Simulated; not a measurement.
## Equation of state of cadmium, diamond

Level of theory: DFT, LDA (PW92), plane waves (420 eV) with PAW, scalar-relativistic. (PAW data from PBE, frozen cores regenerated.)

The cell is scaled uniformly from the relaxed one, with fractional coordinates and shape fixed. Energies are extrapolated to zero smearing, pressures are those at the given smearing. Magnetic state: spin not included.

| V (Å³/atom) | E − E₀ (meV/atom) | P (GPa) |
| --- | --- | --- |
| 27.622 | 54.5 | 5.39 |
| 28.878 | 22.1 | 3.12 |
| 30.134 | 5.3 | 1.40 |
| 31.389 | 0.1 | 0.09 |
| 32.645 | 3.7 | -0.91 |
| 33.900 | 14.2 | -1.68 |
| 35.156 | 29.9 | -2.27 |

(1) Fit a third-order Birch-Murnaghan equation.

Results:

(1) V₀ = 31.44 Å³/atom, B₀ = 28 GPa, B₀′ = 5.8.

Time and hardware: 7 timed runs behind this (inputs of 2 atoms) needed 1.2 to 2.4 s of wall time each (median 1.5 s), on 2 threads (processor not recorded). The program was a development build.
